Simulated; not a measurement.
All numbers below come from an electronic-structure code, DFT PBE, scalar-relativistic, plane waves, PAW. All cells share a 420 eV cutoff and Γ-centred k meshes spaced about 0.3 Å⁻¹ or finer (0.25 for metals, 2π included). No spin polarisation.

Relaxed forms of CaAlBrCl3:

Cell 1.

```
CELL_PARAMETERS angstrom
6.22280 -2.31122 0.00000
6.22280 2.31122 0.00000
-1.30022 0.00000 6.31263
ATOMIC_POSITIONS crystal
Ca 0.03477 0.03477 0.88058
Al 0.35689 0.35689 0.35679
Br 0.63505 0.63505 0.74994
Cl 0.40966 0.40966 0.03014
Cl 0.17179 0.17179 0.26833
Cl 0.89185 0.89185 0.46422
```

Cell 2.

```
CELL_PARAMETERS angstrom
6.50045 0.00000 0.00000
0.59329 7.03460 0.00000
2.86403 2.30842 8.20966
ATOMIC_POSITIONS crystal
Ca 0.13995 0.16072 0.93694
Ca 0.61891 0.08442 0.50005
Al 0.42561 0.69968 0.20462
Al 0.03249 0.61273 0.74681
Br 0.98305 0.25742 0.23722
Br 0.59331 0.19994 0.78556
Cl 0.53985 0.95891 0.24077
Cl 0.18573 0.94454 0.70129
Cl 0.12817 0.77535 0.14165
Cl 0.82896 0.73575 0.57354
Cl 0.37113 0.46003 0.42640
Cl 0.65285 0.61050 0.00515
```

Q: Order them by Kohn–Sham gap, widest first, and say which is lowest in energy.

A: Gaps on the mesh: 3.06 eV for cell 2, none for cell 1. Lowest in energy is cell 2; cell 1 lies 80 meV/atom higher. The lowest form also has the widest gap. Counting Br or Cl atoms around Al and Ca (for each partner element, those within 1.25 times its shortest distance or 1.15 times the sum of covalent radii, where it is the nearest in units of that sum or under 1.3; a slash parts the counts of unlike sites): cell 1 (Cm, 30.3 Å³/atom) has Ca 6, Al 4; cell 2 (P1, 31.3 Å³/atom) has Ca 4/6, Al 3/4.

Gaps are read on each cell's k mesh and can be smaller between its points; Kohn–Sham gaps at this level usually fall short of measured ones, and a small gap can close altogether. In Cm an odd number of electrons in the primitive cell allows no gap without spin; a larger cell or a magnetic state could open one. With atoms moved at random, cell 1 (by 80 meV/atom) fell into a lower structure and cell 2 came back. Some structure types and database cells were kept out of the candidates from the start, so a known form may be missing.

Wall times, where recorded: PBE cell relaxation (2 runs, 6 to 12 atoms), 5.2 to 5.6 min each on 1 to 4 threads; PBE phonon run, 26 min on 3 threads. They ran on Arm Neoverse V1. Launch command of the longest: `dft run input.yaml --threads 3 --pin off --max-ram 7680MiB --backend cpu --events-out ev --progress --plain --runs-dir out`. This isn't a like-for-like benchmark. The hosts were shared, and the program was a development build.
